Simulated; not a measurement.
# Zr/BP/HfB2: conductance for both polarities, part 4 of 6

Wanted: the change of resistance of Zr/BP/HfB2 with the barrier's polarity. The lower electrode is Zr hcp(0001), the upper one HfB2 AlB2(0001); the barrier is BP zinc blende(111) (whole bilayers). In the first transport cell, after relaxation, the nearest pair of electrode and barrier is Zr–P at 2.70 Å, along the normal, at the lower face and B–P at 2.99 Å, along the normal, too long for a bond, at the upper one. A gap without bonds adds to the barrier. All share a net of side 3.224 Å, which strains the lower electrode by -0.2 %, the upper one by +2.4 % and the barrier by +0.2 %, against typed lattice constants near PBE's. The first steps treat the bulk electrodes alone.

PBE DFT, plane waves, PAW files (the session's first sound run).

So far, transmission at the Fermi level (a spin, zone mean): step 5 (the open system: T(E), polarity P face on the lower …) 0.0158. Also channels of the lower lead: step 5 0.792.

## 6. Conductance on a fine mesh, polarity P face on the lower electrode, gap between the electrodes 13.63 Å

Level of this step: PBE DFT, plane waves, PAW files; ballistic transmission by layer matching between semi-infinite leads.

The conductance needs T(E) within ten thermal energies of the Fermi level, on steps under 1.5 kT, and a finer mesh (30×30), since the current can rest on few wavevectors.

input.yaml

```yaml
crystal:
  lattice:
    - [3.224, 0.0, 0.0]
    - [-1.612, 2.7920659018, 0.0]
    - [0.0, 0.0, 77.6058850685]
  atoms:
    - { symbol: Zr, position: [0.33333333, 0.66666667, 0.090199345] }
    - { symbol: Zr, position: [0.0, 0.0, 0.1236126794] }
    - { symbol: Zr, position: [0.33333333, 0.66666667, 0.1570260137] }
    - { symbol: Zr, position: [0.0, 0.0, 0.1904393481] }
    - { symbol: Zr, position: [0.33333333, 0.66666667, 0.2238526825] }
    - { symbol: Zr, position: [0.0, 0.0, 0.2572660169] }
    - { symbol: Zr, position: [0.33333333, 0.66666667, 0.2906793513] }
    - { symbol: Zr, position: [0.0, 0.0, 0.3240926857] }
    - { symbol: Zr, position: [0.33333333, 0.66666667, 0.35750602] }
    - { symbol: Zr, position: [0.0, 0.0, 0.3909193544] }
    - { symbol: Zr, position: [0.33333333, 0.66666667, 0.4249124288] }
    - { symbol: P, position: [0.33333333, 0.66666667, 0.4597545088] }
    - { symbol: B, position: [0.66666667, 0.33333333, 0.4684614307] }
    - { symbol: P, position: [0.66666667, 0.33333333, 0.4938835199] }
    - { symbol: B, position: [0.0, 0.0, 0.5023170473] }
    - { symbol: P, position: [0.0, 0.0, 0.5277728486] }
    - { symbol: B, position: [0.33333333, 0.66666667, 0.5360429196] }
    - { symbol: P, position: [0.33333333, 0.66666667, 0.562200723] }
    - { symbol: B, position: [0.66666667, 0.33333333, 0.568108856] }
    - { symbol: B, position: [0.0, 0.0, 0.6003434686] }
    - { symbol: B, position: [0.33333333, 0.66666667, 0.6006728642] }
    - { symbol: Hf, position: [0.66666667, 0.33333333, 0.6215664744] }
    - { symbol: B, position: [0.0, 0.0, 0.6437383345] }
    - { symbol: B, position: [0.33333333, 0.66666667, 0.6437383345] }
    - { symbol: Hf, position: [0.66666667, 0.33333333, 0.6659101945] }
    - { symbol: B, position: [0.0, 0.0, 0.6880820546] }
    - { symbol: B, position: [0.33333333, 0.66666667, 0.6880820546] }
    - { symbol: Hf, position: [0.66666667, 0.33333333, 0.7102539146] }
    - { symbol: B, position: [0.0, 0.0, 0.7324257747] }
    - { symbol: B, position: [0.33333333, 0.66666667, 0.7324257747] }
    - { symbol: Hf, position: [0.66666667, 0.33333333, 0.7545976347] }
    - { symbol: B, position: [0.0, 0.0, 0.7767694948] }
    - { symbol: B, position: [0.33333333, 0.66666667, 0.7767694948] }
    - { symbol: Hf, position: [0.66666667, 0.33333333, 0.7989413548] }
    - { symbol: B, position: [0.0, 0.0, 0.8211132148] }
    - { symbol: B, position: [0.33333333, 0.66666667, 0.8211132148] }
    - { symbol: Hf, position: [0.66666667, 0.33333333, 0.8432850749] }
    - { symbol: B, position: [0.0, 0.0, 0.8654569349] }
    - { symbol: B, position: [0.33333333, 0.66666667, 0.8654569349] }
    - { symbol: Hf, position: [0.66666667, 0.33333333, 0.887628795] }
    - { symbol: B, position: [0.0, 0.0, 0.909800655] }
    - { symbol: B, position: [0.33333333, 0.66666667, 0.909800655] }
kpoints:
  mp_grid: { grid: [12, 12, 1] }
scf:
  occupations: { method: fermi_dirac, width: 0.1 }
  max_iter: 150
hamiltonian:
  xc: pbe
output:
  transmission:
    kmesh: [30, 30]
    e_range: [-0.26, 0.27]
    de: 0.0375
    leads: [[4, 6], [30, 33]]
```

Launch:

```
> dft run input.yaml --threads 4 --pin off --max-ram 12288MiB --backend cpu --events-out ev --progress --plain --runs-dir out
```

Numbers of over 12 decimals in the logs are rounded to 6 here.

The program printed:

```text
[...]
Crystal: 42 atoms, lattice volume = 698.579 Å³
Basis set: ecut = 420 eV, 13903 PW (Γ)
Bands: 239, of which v1, the nominal top of the filled ones, is band 197 counted from 1 (196 counted from 0)
Symmetry: 6 space group operations
[...]
k-points: 19 of 144 (time reversal used)
[...]
SCF iter   1: F=—  HF=-162232.270272 eV  |F-HF|=—  |Δ(HF+E_count)|=         —  Δρ=1.37e-2  dr2=4.36e2  ethr=1.77e-3  ⟨swp⟩=8.7  Hψ=20555  notcnv=0  defer=34
[...]
SCF iter  11: F=-162231.097781 eV  HF=-162231.097781 eV  |F-HF|=3.95e-8  |Δ(HF+E_count)|=   2.11e-8  Δρ=1.25e-6  dr2=5.27e-8  ethr=1.00e-12  ⟨swp⟩=13.5  Hψ=42234  notcnv=0
SCF 1 converged in 11 iterations: F = -162231.097781 eV  dr2 = 5.27e-8
[...]
transmission: 635 of 6279 steps passed
transmission: 1256 of 6279 steps passed
[...]
transmission: 6279 of 6279 steps passed
SCF converged after 11 iterations
Free energy (F): -162231.097781 eV
[...]
Internal energy: -162230.441596 eV  (E = F + TS)
E sigma→0 (E₀):  -162230.769688 eV
Entropy (-TS):   -0.656184 eV (-15.623 meV/atom)
Fermi energy:    11.777606 eV
[...]
--- Band table (eV; the first three rows and the last of 19) ---
  k-point 0: bands = [... 193 lower, 12.3670, 12.5149, 12.5334, 12.5334, 12.5395, 12.5395, 12.5696, 12.5984, ... 38 higher]
  k-point 1: bands = [... 193 lower, 12.2504, 12.2882, 12.3643, 12.4042, 12.4308, 12.4725, 12.5108, 12.5752, ... 38 higher]
  k-point 2: bands = [... 193 lower, 11.7524, 11.8543, 11.9541, 12.0108, 12.0644, 12.1400, 12.2698, 12.3181, ... 38 higher]
  k-point 18: bands = [... 193 lower, 11.4385, 11.6292, 11.6707, 11.6788, 11.7669, 11.7830, 11.7951, 11.8252, ... 38 higher]
--- Transmission ---
  basis      : 85 plane waves across, 69 finite elements along
  points     : 91, standing for a mesh of 30 x 30
  filling    : by the input's occupations and mesh, since the crystals that have channels conduct as metals do. If one of these is a semiconductor, that mesh has misplaced its level
[...]
filled         : 36.5 meV under the level at which it is neutral
    channels       : 6.733333e-1 a spin
    conductance    : 5.9286e14 S/m² at 300 K; may be off by some 0.1 % by where its bands' edges are placed, 7.8 % from the k-mesh, 10.2 % from the distance to neutral
    slowest decay  : 0.0102 /Å at (0.2333, 0.2000)
[...]
filled         : 125.9 meV under the level at which it is neutral
    channels       : 2.966667e-1 a spin
[...]
slowest decay  : 0.0265 /Å at (0.1000, 0.0333)
  junction   : crystal 0 to crystal 1, 19.37 to 56.68 Å
    transmission   : 1.221919e-2 a spin
    conductance    : 1.4170e13 S/m² at 300 K (1.5284e13 on every other point, 1.4256e13 on every other energy)
    error estimate : 0.6 % from the energy spacing and 0.2 % from band edges of the leads and from resonances (wavevectors taken as independent; lower de), 13.9 % from the k-mesh, 148.2 % from the steps of its leads' Hamiltonians or their offsets (lay more layers), 156.4 % from the distance to neutral
    resistance     : 6.7738e-2 Ω µm² beyond half of each lead's own
```

Elapsed: 9 min, on 4 threads of Arm Neoverse V1, shared host; peak memory 4.6 GiB.

This step gave:

```yaml
transmission_at_the_fermi_level_a_spin_zone_mean: 0.01222
channels_of_the_lower_lead: 0.6733
channels_of_the_upper_lead: 0.2967
ballistic_conductance_of_the_lower_lead: 5.93e14 S/m²
ballistic_conductance_of_the_upper_lead: 2.51e14 S/m²
junction_conductance: 1.42e13 S/m²
error_estimates_by_source_in_the_log_s_order: 0.6, 0.2, 13.9, 148.2, 156.4 %
resistance_area_product_beyond_the_leads: 0.06774 Ω um²
```

One spin. Table of transmission, zone mean by energy, zero at the Fermi level:

| energy (eV) | transmission, zone mean |
| --- | --- |
| -0.260 | 0.00877 |
| -0.223 | 0.00885 |
| -0.185 | 0.00954 |
| -0.147 | 0.0105 |
| -0.110 | 0.0126 |
| -0.072 | 0.0133 |
| -0.035 | 0.0155 |
| 0.003 | 0.0122 |
| 0.040 | 0.0177 |
| 0.077 | 0.0306 |
| 0.115 | 0.0459 |
| 0.152 | 0.0545 |
| 0.190 | 0.0427 |
| 0.228 | 0.0333 |
| 0.265 | 0.0325 |

One spin. Open channels, zone mean against energy, zero at the Fermi level:

| energy (eV) | lower lead | upper lead |
| --- | --- | --- |
| -0.260 | 0.503 | 0.188 |
| -0.223 | 0.45 | 0.188 |
| -0.185 | 0.463 | 0.174 |
| -0.147 | 0.473 | 0.194 |
| -0.110 | 0.533 | 0.221 |
| -0.072 | 0.607 | 0.254 |
| -0.035 | 0.633 | 0.301 |
| 0.003 | 0.673 | 0.297 |
| 0.040 | 0.753 | 0.297 |
| 0.077 | 0.833 | 0.297 |
| 0.115 | 0.933 | 0.297 |
| 0.152 | 1.07 | 0.323 |
| 0.190 | 1.25 | 0.403 |
| 0.228 | 1.31 | 0.417 |
| 0.265 | 1.33 | 0.443 |

Transmission over k1 and k2. At 0.0025 eV from the Fermi level.

Values, 12 rows by 16 columns, each cell a mean:
```
0.000 0.000 0.000 0.001 0.002 0.001 0.000 0.000 0.000 0.000 0.007 0.029 0.000 0.018 0.015 0.002
0.001 0.000 0.000 0.000 0.000 0.000 0.000 0.000 0.000 0.000 0.004 0.027 0.000 0.000 0.003 0.027
0.018 0.000 0.000 0.000 0.000 0.000 0.000 0.000 0.000 0.000 0.000 0.018 0.000 0.000 0.000 0.000
0.018 0.000 0.000 0.000 0.000 0.000 0.000 0.000 0.000 0.000 0.000 0.000 0.008 0.029 0.018 0.030
0.000 0.000 0.000 0.000 0.000 0.005 0.091 0.156 0.082 0.022 0.000 0.000 0.000 0.000 0.000 0.000
0.000 0.000 0.000 0.000 0.000 0.005 0.135 0.178 0.154 0.149 0.010 0.000 0.000 0.000 0.000 0.000
0.000 0.000 0.000 0.000 0.000 0.000 0.010 0.158 0.179 0.199 0.066 0.000 0.000 0.000 0.000 0.000
0.004 0.010 0.005 0.000 0.000 0.000 0.000 0.000 0.040 0.079 0.005 0.000 0.000 0.000 0.000 0.000
0.030 0.012 0.018 0.023 0.001 0.001 0.000 0.000 0.000 0.000 0.000 0.000 0.000 0.000 0.000 0.003
0.030 0.002 0.000 0.000 0.012 0.021 0.000 0.000 0.000 0.000 0.000 0.000 0.000 0.000 0.000 0.001
0.003 0.017 0.005 0.000 0.005 0.020 0.000 0.000 0.000 0.000 0.000 0.000 0.000 0.000 0.000 0.000
0.000 0.002 0.018 0.022 0.013 0.029 0.000 0.000 0.000 0.000 0.000 0.018 0.008 0.011 0.000 0.000
```
Columns: k1 (b1) from -0.5 to 0.467; rows upwards: k2 (b2) from -0.5 to 0.467.

G = 1.4e13 S/m² (1/G = 0.0706 Ω µm²). The largest error estimate is 156 %, from the leads' distance from neutrality. In the worse lead the potential repeats within 69 meV, which the program flags as too much for a lead, so G carries that doubt. By hand, Landauer's formula with T at one energy: G = (e²/h) ΣT / A = 3.874e-5 S × 0.0244 / 9.002 Å² = 1.1e13 S/m², with T summed over both spins. The printed value averages T over the Fermi window and is 1.3 times this.

## 7. Relaxation, box 41.2 Å, polarity B face on the lower electrode

This step: PBE DFT, plane waves, PAW files.

System of this step: Zr/BP/HfB2. The cell holds 18 atoms: 4 Zr, 8 B, 4 P and 2 Hf. Cell: a = 3.224 Å, b = 3.224 Å, c = 41.179 Å, α = 90.0°, β = 90.0°, γ = 120.0°. Vacuum lies along c.

The new interface needs a relaxation of its own, since bond lengths at the faces set the dipole and the overlap. A short slab in vacuum serves: only the barrier and the layers next to it are taken over, and later cells can add or drop layers in the barrier's middle. The dipole correction removes the field that unlike faces would set up across the vacuum.

input.yaml

```yaml
crystal:
  lattice:
    - [3.224, 0.0, 0.0]
    - [-1.612, 2.7920659018, 0.0]
    - [0.0, 0.0, 41.1791854914]
  atoms:
    - { symbol: Zr, position: [0.0, 0.0, 0.1942729052] }
    - { symbol: Zr, position: [0.33333333, 0.66666667, 0.2571289639] }
    - { symbol: Zr, position: [0.0, 0.0, 0.3199850226] }
    - { symbol: Zr, position: [0.33333333, 0.66666667, 0.3828410813] }
    - { symbol: B, position: [0.33333333, 0.66666667, 0.44695114] }
    - { symbol: P, position: [0.0, 0.0, 0.4628762659] }
    - { symbol: B, position: [0.0, 0.0, 0.5106516435] }
    - { symbol: P, position: [0.66666667, 0.33333333, 0.5265767694] }
    - { symbol: B, position: [0.66666667, 0.33333333, 0.574352147] }
    - { symbol: P, position: [0.33333333, 0.66666667, 0.5902772728] }
    - { symbol: B, position: [0.33333333, 0.66666667, 0.6380526504] }
    - { symbol: P, position: [0.0, 0.0, 0.6539777763] }
    - { symbol: B, position: [0.33333333, 0.66666667, 0.6806903008] }
    - { symbol: B, position: [0.66666667, 0.33333333, 0.6806903008] }
    - { symbol: Hf, position: [0.0, 0.0, 0.7223692321] }
    - { symbol: B, position: [0.33333333, 0.66666667, 0.7640481634] }
    - { symbol: B, position: [0.66666667, 0.33333333, 0.7640481634] }
    - { symbol: Hf, position: [0.0, 0.0, 0.8057270948] }
kpoints:
  mp_grid: { grid: [8, 8, 1] }
scf:
  occupations: { method: fermi_dirac, width: 0.1 }
  max_iter: 150
hamiltonian:
  xc: pbe
efield:
  axis: 3
  dipole_correction: true
relax:
  f_tol: 0.04
  max_steps: 90
output:
  forces: true
```

The program printed:

```text
[...]
Crystal: 18 atoms, lattice volume = 370.679 Å³
Basis set: ecut = 420 eV, 7361 PW (Γ), exchange–correlation on 48×48×576 points (8 copies of the dense FFT grid, shifted against one another)
Bands: 90, of which v1, the nominal top of the filled ones, is band 72 counted from 1 (71 counted from 0)
Symmetry: 6 space group operations
[...]
k-points: 10 of 64 (time reversal used)
[...]
SCF iter   1: F=—  HF=-52447.352603 eV  |F-HF|=—  |Δ(HF+E_count)|=         —  Δρ=7.07e-3  dr2=1.10e1  ethr=1.77e-3  p=-0.034 e·Å  D=-1.68e-2 V/Å  ΔV_dip=0.69 eV  dr2_dipole=8.46e0  V_vac-E_F(+/−)=4.97/4.27 eV  ⟨swp⟩=9.4  Hψ=4692  notcnv=0  defer=1
[...]
SCF iter   7: F=-52447.229815 eV  HF=-52447.229818 eV  |F-HF|=3.11e-6  |Δ(HF+E_count)|=   1.24e-6  Δρ=1.36e-5  dr2=3.70e-6  ethr=2.78e-8  p=-0.016 e·Å  D=-7.93e-3 V/Å  ΔV_dip=0.33 eV  dr2_dipole=2.45e-7  V_vac-E_F(+/−)=4.52/4.19 eV  ⟨swp⟩=5.1  Hψ=3309  notcnv=0
[...]
SCF 1 converged in 7 iterations: F = -52447.229815 eV  dr2 = 3.70e-6
[...]
relax step   1: F+E_penalty+E_count = -52447.22981475 eV  Δ(F+E_penalty+E_count) = +0.000e0 eV  max|allowed force component| = 2.945e0 eV/Å  Δτ_max = 0.0000 Å  (7 SCF iters, dr2 threshold 4.00e-5 eV, accepted)
[...]
SCF iter   6: F=-52447.797660 eV  HF=-52447.797736 eV  |F-HF|=7.61e-5  |Δ(HF+E_count)|=   6.52e-5  Δρ=8.53e-5  dr2=8.46e-5  ethr=6.94e-8  p=-0.017 e·Å  D=-8.48e-3 V/Å  ΔV_dip=0.35 eV  dr2_dipole=5.23e-6  V_vac-E_F(+/−)=4.52/4.17 eV  ⟨swp⟩=4.6  Hψ=4204  notcnv=0
[...]
SCF 2 converged in 6 iterations: F = -52447.797660 eV  dr2 = 8.46e-5
relax step   2: F+E_penalty+E_count = -52447.79765985 eV  Δ(F+E_penalty+E_count) = -5.678e-1 eV  max|allowed force component| = 1.758e0 eV/Å  Δτ_max = 0.1948 Å  (6 SCF iters, dr2 threshold 1.00e-4 eV, accepted)
SCF iter   1: F=—  HF=-52448.489231 eV  |F-HF|=—  |Δ(HF+E_count)|=         —  Δρ=1.38e-2  dr2=9.56e0  ethr=3.10e-3  p=-0.017 e·Å  D=-8.48e-3 V/Å  ΔV_dip=0.35 eV  dr2_dipole=1.95e0  V_vac-E_F(+/−)=4.53/4.18 eV  ⟨swp⟩=6.1  Hψ=2541  notcnv=0  defer=9
[...]
SCF iter   7: F=-52448.192141 eV  HF=-52448.192144 eV  |F-HF|=2.91e-6  |Δ(HF+E_count)|=   2.20e-6  Δρ=2.69e-5  dr2=8.41e-6  ethr=6.94e-8  p=-0.017 e·Å  D=-8.51e-3 V/Å  ΔV_dip=0.35 eV  dr2_dipole=5.52e-7  V_vac-E_F(+/−)=4.53/4.18 eV  ⟨swp⟩=3.3  Hψ=3784  notcnv=0
[...]
SCF 3 converged in 7 iterations: F = -52448.192141 eV  dr2 = 8.41e-6
relax step   3: F+E_penalty+E_count = -52448.19214105 eV  Δ(F+E_penalty+E_count) = -3.945e-1 eV  max|allowed force component| = 1.142e0 eV/Å  Δτ_max = 0.1912 Å  (7 SCF iters, dr2 threshold 1.00e-4 eV, accepted)
[... from here on, the SCF cycles and remarks between the steps are left out ...]
relax step   4: F+E_penalty+E_count = -52448.70649744 eV  Δ(F+E_penalty+E_count) = -5.144e-1 eV  max|allowed force component| = 1.628e0 eV/Å  Δτ_max = 0.2000 Å  (7 SCF iters, dr2 threshold 1.00e-4 eV, accepted)
relax step   5: F+E_penalty+E_count = -52449.54294953 eV  Δ(F+E_penalty+E_count) = -8.365e-1 eV  max|allowed force component| = 1.769e0 eV/Å  Δτ_max = 0.1948 Å  (7 SCF iters, dr2 threshold 1.00e-4 eV, accepted)
relax step   6: F+E_penalty+E_count = -52449.92722053 eV  Δ(F+E_penalty+E_count) = -3.843e-1 eV  max|allowed force component| = 5.476e-1 eV/Å  Δτ_max = 0.1945 Å  (6 SCF iters, dr2 threshold 1.00e-4 eV, accepted)
relax step   7: F+E_penalty+E_count = -52450.17037333 eV  Δ(F+E_penalty+E_count) = -2.432e-1 eV  max|allowed force component| = 4.934e-1 eV/Å  Δτ_max = 0.1948 Å  (8 SCF iters, dr2 threshold 2.88e-5 eV, accepted)
relax step   8: F+E_penalty+E_count = -52450.32359268 eV  Δ(F+E_penalty+E_count) = -1.532e-1 eV  max|allowed force component| = 2.183e-1 eV/Å  Δτ_max = 0.2000 Å  (8 SCF iters, dr2 threshold 2.33e-5 eV, accepted)
relax step   9: F+E_penalty+E_count = -52450.36893113 eV  Δ(F+E_penalty+E_count) = -4.534e-2 eV  max|allowed force component| = 1.052e-1 eV/Å  Δτ_max = 0.1902 Å  (9 SCF iters, dr2 threshold 9.33e-6 eV, accepted)
relax step  10: F+E_penalty+E_count = -52450.36306049 eV  Δ(F+E_penalty+E_count) = +5.871e-3 eV  max|allowed force component| = 2.248e-1 eV/Å  Δτ_max = 0.0807 Å  (8 SCF iters, dr2 threshold 2.17e-6 eV, rejected (line search))
[...]
SCF iter   9: F=-52450.371544 eV  HF=-52450.371544 eV  |F-HF|=6.63e-8  |Δ(HF+E_count)|=   3.20e-8  Δρ=1.36e-6  dr2=4.37e-8  ethr=6.94e-11  p=-0.021 e·Å  D=-1.01e-2 V/Å  ΔV_dip=0.42 eV  dr2_dipole=3.20e-8  V_vac-E_F(+/−)=4.61/4.19 eV  ⟨swp⟩=4.6  Hψ=2559  notcnv=0
[...]
SCF 11 converged in 9 iterations: F = -52450.371544 eV  dr2 = 4.37e-8
relax step  11: F+E_penalty+E_count = -52450.37154395 eV  Δ(F+E_penalty+E_count) = -2.613e-3 eV  max|allowed force component| = 4.132e-3 eV/Å  Δτ_max = 0.0233 Å  (9 SCF iters, accepted)
SCF converged after 9 iterations
Free energy (F): -52450.371544 eV
[...]
Internal energy: -52450.002066 eV  (E = F + TS)
E sigma→0 (E₀):  -52450.186805 eV
Entropy (-TS):   -0.369478 eV (-20.527 meV/atom)
Fermi energy:    7.633841 eV
Dipole field:    D = -0.009923 V/Å  (p = -0.020327 e·Å, saw-weighted, corrected)
Work function:   Φ+ = 4.6017 eV   Φ− = 4.1933 eV
[...]
--- Forces (eV/Å), atoms counted from 1 ---
  atom   1  Zr     0.00000000    -0.00000000     0.00048311
  atom   2  Zr     0.00000000     0.00000000     0.00094603
  atom   3  Zr     0.00000000    -0.00000000    -0.00229748
  atom   4  Zr     0.00000000     0.00000000    -0.00010667
  atom   5  B      0.00000000     0.00000000    -0.00206811
  atom   6  P      0.00000000    -0.00000000    -0.00151899
  atom   7  B      0.00000000     0.00000000    -0.00306845
  atom   8  P     -0.00000000    -0.00000000     0.00006670
  atom   9  B      0.00000000     0.00000000    -0.00270349
  atom  10  P      0.00000000    -0.00000000    -0.00413506
  atom  11  B      0.00000000     0.00000000     0.00338640
  atom  12  P      0.00000000    -0.00000000     0.00168120
  atom  13  B      0.00000000    -0.00000000     0.00168119
  atom  14  B      0.00000000     0.00000000     0.00215696
  atom  15  Hf     0.00000000    -0.00000000     0.00032242
  atom  16  B      0.00000000    -0.00000000     0.00272658
  atom  17  B      0.00000000     0.00000000     0.00266318
  atom  18  Hf     0.00000000    -0.00000000    -0.00027440
  max |Σ_I F_I| component: 5.89e-5 eV/Å
--- Relaxed structure (11 steps of the walk, 10 accepted, 0 SCFs on fresh bases) ---
  F+E_penalty+E_count = -52450.37154395 eV   max|allowed force component| = 4.132e-3 eV/Å
  atoms:
    - { symbol: Zr, position: [2.1428366517685452e-17, -4.694461527680092e-17, 0.189781] }
    - { symbol: Zr, position: [0.333333, 0.666667, 0.249311] }
    - { symbol: Zr, position: [1.7181097886195336e-17, -4.694461527680092e-17, 0.312899] }
    - { symbol: Zr, position: [0.333333, 0.666667, 0.376898] }
    - { symbol: B, position: [0.333333, 0.666667, 0.435380] }
    - { symbol: P, position: [5.259108701879511e-18, -4.694461527680092e-17, 0.448510] }
    - { symbol: B, position: [7.398996968352905e-18, -4.694461527680092e-17, 0.497592] }
    - { symbol: P, position: [0.666667, 0.333333, 0.512877] }
    - { symbol: B, position: [0.666667, 0.333333, 0.561040] }
    - { symbol: P, position: [0.333333, 0.666667, 0.576695] }
    - { symbol: B, position: [0.333333, 0.666667, 0.625191] }
    - { symbol: P, position: [5.315978304858246e-18, -4.694461527680092e-17, 0.639646] }
    - { symbol: B, position: [0.333333, 0.666667, 0.704276] }
    - { symbol: B, position: [0.666667, 0.333333, 0.703614] }
    - { symbol: Hf, position: [6.350357043633613e-17, -4.694461527680092e-17, 0.743573] }
    - { symbol: B, position: [0.333333, 0.666667, 0.785964] }
    - { symbol: B, position: [0.666667, 0.333333, 0.785974] }
    - { symbol: Hf, position: [6.246292983243421e-17, -4.6944615276800925e-17, 0.826296] }
```

Elapsed: 96 s, on 4 threads; peak memory 1.1 GiB.

Relaxation path:

| step | energy less that of the first step (eV) | largest force component (eV/Å) |
| --- | --- | --- |
| 1 | 0.0000 | 2.9447 |
| 2 | -0.5678 | 1.7581 |
| 3 | -0.9623 | 1.1424 |
| 4 | -1.4767 | 1.6281 |
| 5 | -2.3131 | 1.7685 |
| 6 | -2.6974 | 0.5476 |
| 7 | -2.9406 | 0.4934 |
| 8 | -3.0938 | 0.2183 |
| 9 | -3.1391 | 0.1052 |
| 10 | -3.1332 | 0.2248 |
| 11 | -3.1417 | 0.0041 |

Relaxation step 10 was tried and not accepted.

The run keeps the 6 symmetry operations that it works with, so distortions that break them were not tested.

The atoms that moved most (Å):

| atom | dx | dy | dz | length |
| --- | --- | --- | --- | --- |
| B13 | 0.000 | 0.000 | 0.971 | 0.971 |
| B14 | 0.000 | 0.000 | 0.944 | 0.944 |
| B17 | 0.000 | 0.000 | 0.903 | 0.903 |
| B16 | 0.000 | 0.000 | 0.902 | 0.902 |
| Hf15 | 0.000 | 0.000 | 0.873 | 0.873 |
| Hf18 | 0.000 | 0.000 | 0.847 | 0.847 |
| P6 | 0.000 | 0.000 | -0.592 | 0.592 |
| P12 | 0.000 | 0.000 | -0.590 | 0.590 |

Numbers from this step:

* free energy: -52450.3715 eV
* Fermi energy: 7.634 eV

The largest force component on a free atom ends at 0.0041 eV/Å. At one or more of this run's solves the program warned of density in the dipole ramp over its bound, where dipole, forces and levels can be off.

(Continued in part 5 of 6.)

[Logs are printed without paths, hosts, clocks, repeated set-up lines and the standing remarks that a program may print on its own settings, such as how far it seeks lower states.]

[Hosts, paths, dates, database ids (printed as entryN), source tags and the programs' standing remarks are cut or masked in the printed files.]
